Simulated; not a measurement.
## Cu started midway between two neighbours in zincblende InP, 65 atoms, charge 0

All numbers come from an electronic-structure code (PAW, plane waves, no spin–orbit coupling) at the single k point (¼, ¼, ¼) without its symmetry partners. The atoms were relaxed with PBEsol in a fixed cell; other functionals are single points on those atoms unless said otherwise. The valence top and gap of the host come from its small cell on a dense mesh, with the band extrema sought between the mesh points, lined up by the mean potential, PBEsol gap 0.57 eV, r²SCAN gap 1.11 eV.

Cell: a = 11.756 Å, b = 11.756 Å, c = 11.756 Å, α = 90.00°, β = 90.00°, γ = 90.00°.

Nearest atoms after relaxation, from the placed atom (for vacancies from the middle of the vacant sites): P at 2.50 Å, P at 2.50 Å, P at 2.50 Å, P at 2.51 Å, In at 2.99 Å, In at 3.00 Å, In at 3.00 Å, In at 3.00 Å.

Chemical potentials μ are those of reference phases of the elements at zero temperature by the same functional (the usual solids, diamond for C, grey Sn, and the molecules H2, N2, O2, F2, Cl2, Br2 and S8).

```csv
functional,E(defect) − E(host) − Σ nμ + q·E_VBM (eV),monopole (eV),alignment (eV),formation energy at E_F = VBM (eV),moment (μB),"wall time, shared host"
PBEsol,1.73,0.00,0.00,1.73,0.9,64 s on NVIDIA H100 (relaxation)
r²SCAN,2.16,0.00,0.00,2.16,1.0,24 s on NVIDIA H100
```

r²SCAN one-electron levels near the gap (the ten most localised at most), from the host's valence top:

| level (eV) | spin | filling | atoms sharing it | element of the atom with most weight |
| --- | --- | --- | --- | --- |
| -0.14 | up | 1.00 | 43.4 | spread |
| -0.14 | up | 1.00 | 43.5 | spread |
| -0.13 | down | 1.00 | 43.0 | spread |
| -0.13 | down | 1.00 | 43.2 | spread |

The charge may sit partly in a band of the host, at the cell's one k point and not at the band edge; then the formation energy is too high and the charge correction doesn't apply as it stands.

All elements are taken at their own reference at once; growth conditions shift these energies, within the limits that competing phases set.

One k point and a cell of this size can leave errors of several tenths of an eV in such numbers.
